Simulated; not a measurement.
# Ga started on an Al site and a P vacancy, 3.96 Å apart on the ideal sites in wurtzite AlP, 95 atoms, charge +1

Level of theory: DFT, PBEsol, PAW, plane waves.

Command:

```sh
dft run in.yaml --threads 8 --pin off --max-ram 118750MiB --runs-dir r --events-out ev --progress --plain --backend cuda --devices 0,
```

The input less its lattice and atoms:

```yaml
crystal:
  symmetry: { detect: false }
kpoints:
  mp_grid: { grid: [1, 1, 1], shift: [0.25, 0.25, 0.25] }
hamiltonian:
  xc: pbesol
total_charge: 1
scf:
  occupations: { method: fermi_dirac, width: 0.01 }
relax:
  f_tol: 0.03
  max_steps: 80
  escape_saddle: false
  adjacent_minimum: "off"
output:
  forces: true
  eigenvalues: true
  populations: true
  charged_corrections: { epsilon: 10 }
```

Start:

```
Al Ga P
1.0
    11.58500    0.00000    0.00000
     0.00000   13.37721    0.00000
     0.00000    0.00000   12.67598
Al Ga P
47 1 47
Direct
  0.00283 0.16776 0.99922
  0.00098 0.16755 0.49872
  0.33241 0.16935 0.99934
  0.33444 0.16848 0.49994
  0.16814 0.41640 0.99710
  0.16566 0.41257 0.49994
  0.00146 0.66604 0.99997
  0.00238 0.66428 0.49855
  0.66607 0.16452 0.00072
  0.66544 0.17076 0.50206
  0.49914 0.41779 0.00235
  0.33517 0.66793 0.00078
  0.33401 0.66513 0.49921
  0.16246 0.91664 0.99960
  0.16683 0.91528 0.49963
  0.83412 0.41919 0.99974
  0.83656 0.41615 0.50251
  0.66485 0.66622 0.00082
  0.66723 0.66685 0.49864
  0.50118 0.91512 0.00008
  0.50070 0.91277 0.50074
  0.83336 0.91519 0.00060
  0.83358 0.91735 0.50173
  0.16664 0.07927 0.24817
  0.16636 0.08260 0.75247
  0.99949 0.33403 0.24910
  0.00069 0.33404 0.74724
  0.50047 0.08071 0.24757
  0.50173 0.08394 0.75333
  0.33394 0.33033 0.24859
  0.33635 0.33258 0.74825
  0.16823 0.58158 0.25098
  0.16725 0.58175 0.74895
  0.00064 0.83471 0.25100
  0.99904 0.83551 0.75015
  0.82965 0.08376 0.25058
  0.83341 0.08360 0.75037
  0.66745 0.33292 0.24960
  0.66636 0.33392 0.74689
  0.50059 0.58564 0.25148
  0.49831 0.58344 0.74822
  0.33381 0.83421 0.24992
  0.33456 0.83203 0.74894
  0.83544 0.58266 0.24796
  0.83043 0.58277 0.74986
  0.66675 0.83345 0.24843
  0.66681 0.83383 0.75099
  0.50193 0.42019 0.49845
  0.00313 0.16605 0.18961
  0.00079 0.16664 0.68423
  0.33249 0.16578 0.18756
  0.33205 0.16758 0.68611
  0.16407 0.41838 0.18854
  0.16546 0.41646 0.68706
  0.00164 0.66860 0.18657
  0.99911 0.66801 0.68929
  0.66709 0.16492 0.18534
  0.66990 0.16709 0.68980
  0.50399 0.41753 0.68562
  0.33375 0.66642 0.18594
  0.33147 0.66814 0.68988
  0.16674 0.91667 0.18864
  0.16591 0.91895 0.68718
  0.83362 0.41717 0.18924
  0.83388 0.41600 0.68898
  0.66569 0.66586 0.18626
  0.66819 0.66169 0.68902
  0.50085 0.91631 0.18494
  0.50093 0.91709 0.68829
  0.83426 0.91692 0.18700
  0.82979 0.91739 0.68793
  0.16516 0.08468 0.43775
  0.16435 0.08202 0.93655
  0.99839 0.33555 0.43657
  0.00075 0.33179 0.93825
  0.50311 0.08448 0.43932
  0.50152 0.08526 0.93826
  0.33288 0.33108 0.43894
  0.33172 0.33386 0.93614
  0.16606 0.58365 0.43695
  0.16468 0.58131 0.93673
  0.99821 0.83330 0.43850
  0.99876 0.83350 0.93833
  0.83267 0.08524 0.43755
  0.83608 0.08235 0.93759
  0.66502 0.33356 0.43772
  0.66829 0.33460 0.93476
  0.49924 0.58085 0.43422
  0.50037 0.58382 0.93891
  0.32876 0.83341 0.43898
  0.33420 0.83465 0.93770
  0.83286 0.58236 0.43694
  0.83102 0.58511 0.93779
  0.66373 0.83203 0.43768
  0.66471 0.83442 0.93850
```

Steps:

```tsv
step	energy less the first (eV)	largest force component (eV/Å)
start	0.000	0.827
1	-0.715	0.242
2	-0.800	0.051
3	-0.804	0.037
4	-0.805	0.026
5	-0.805	0.020
```

End:

```xyz
95
Lattice="11.5850 0.0000 0.0000 0.0000 13.3772 0.0000 0.0000 0.0000 12.6760" Properties=species:S:1:pos:R:3 pbc="T T T"
Al    0.0035    2.2259   12.6677
Al    0.0018    2.2248    6.3400
Al    3.8684    2.2122   12.6721
Al    3.8728    2.2393    6.3303
Al    1.9163    5.5900    0.0001
Al    1.9416    5.5784    6.3267
Al    0.0008    8.9292   12.6620
Al    0.0011    8.9363    6.3419
Al    7.7185    2.2143   12.6737
Al    7.7167    2.2426    6.3289
Al    5.7951    5.5793    0.0713
Al    3.8452    8.9193   12.6707
Al    3.8721    8.8997    6.3267
Al    1.9380   12.2613   12.6737
Al    1.9387   12.2613    6.3312
Al    9.6723    5.5858   12.6727
Al    9.6468    5.5775    6.3286
Al    7.7425    8.9205   12.6749
Al    7.7178    8.8968    6.3246
Al    5.7953   12.2543   12.6652
Al    5.7948   12.2490    6.3409
Al    9.6514   12.2654   12.6735
Al    9.6500   12.2620    6.3323
Al    1.9489    1.1265    3.1738
Al    1.9362    1.1138    9.4976
Al    0.0024    4.4370    3.1821
Al   11.5847    4.4572    9.4934
Al    5.7918    1.1008    3.1829
Al    5.7919    1.1178    9.4913
Al    3.9007    4.5024    3.1448
Al    3.8665    4.4673    9.5403
Al    1.9127    7.8242    3.1816
Al    1.9297    7.8045    9.4884
Al   11.5811   11.1777    3.1624
Al   11.5828   11.1575    9.5047
Al    9.6384    1.1377    3.1740
Al    9.6482    1.1148    9.4990
Al    7.6722    4.5018    3.1392
Al    7.7150    4.4646    9.5393
Al    5.7913    7.6948    3.1292
Al    5.7916    7.7932    9.5352
Al    3.8839   11.1168    3.1728
Al    3.8615   11.1435    9.4971
Al    9.6680    7.8084    3.1761
Al    9.6530    7.8030    9.4915
Al    7.7063   11.1232    3.1740
Al    7.7214   11.1415    9.4975
Ga    5.7935    5.5721    6.3868
P     0.0035    2.2194    2.3688
P     0.0008    2.2248    8.7139
P     3.8959    2.2663    2.3714
P     3.8634    2.2490    8.7144
P     1.9436    5.6001    2.3773
P     1.9421    5.5683    8.7101
P    11.5793    8.9417    2.3649
P    11.5837    8.9263    8.7125
P     7.6860    2.2695    2.3709
P     7.7224    2.2483    8.7131
P     5.7921    5.5725    8.7428
P     3.8767    8.8602    2.3684
P     3.8757    8.9076    8.7104
P     1.9580   12.2582    2.3755
P     1.9346   12.2617    8.7061
P     9.6363    5.5758    2.3712
P     9.6433    5.5664    8.7142
P     7.7075    8.8632    2.3727
P     7.7100    8.9058    8.7098
P     5.7936   12.2544    2.3662
P     5.7927   12.2620    8.7128
P     9.6266   12.2747    2.3756
P     9.6491   12.2628    8.7074
P     1.9405    1.1216    5.5450
P     1.9343    1.1140   11.8772
P     0.0012    4.4565    5.5502
P     0.0028    4.4558   11.8753
P     5.7943    1.1064    5.5533
P     5.7936    1.1074   11.8696
P     3.8940    4.4793    5.5147
P     3.8703    4.4674   11.9472
P     1.9249    7.8088    5.5510
P     1.9250    7.8057   11.8664
P     0.0002   11.1603    5.5363
P     0.0001   11.1589   11.8812
P     9.6461    1.1225    5.5449
P     9.6521    1.1176   11.8785
P     7.6914    4.4820    5.5135
P     7.7148    4.4676   11.9443
P     5.7926    7.7563    5.5041
P     5.7937    7.7931   11.9393
P     3.8680   11.1323    5.5437
P     3.8632   11.1422   11.8757
P     9.6635    7.8054    5.5476
P     9.6593    7.8048   11.8691
P     7.7200   11.1309    5.5444
P     7.7257   11.1419   11.8763
```

Self-consistency was reached.

Time: 12 s of wall time on one NVIDIA GB300 with 8 processor threads, on a host shared with other runs; peak host memory 2.1 GiB.

Question: How much energy did the relaxation gain, and which atom moved most?

Answer: 0.81 eV in 5 steps, from a start with small random displacements; atom 40 (Al) moved 0.15 Å, the median atom 0.04 Å (drift of the whole cell removed).

The one k point has no symmetry partners, which can distort the end along one axis.
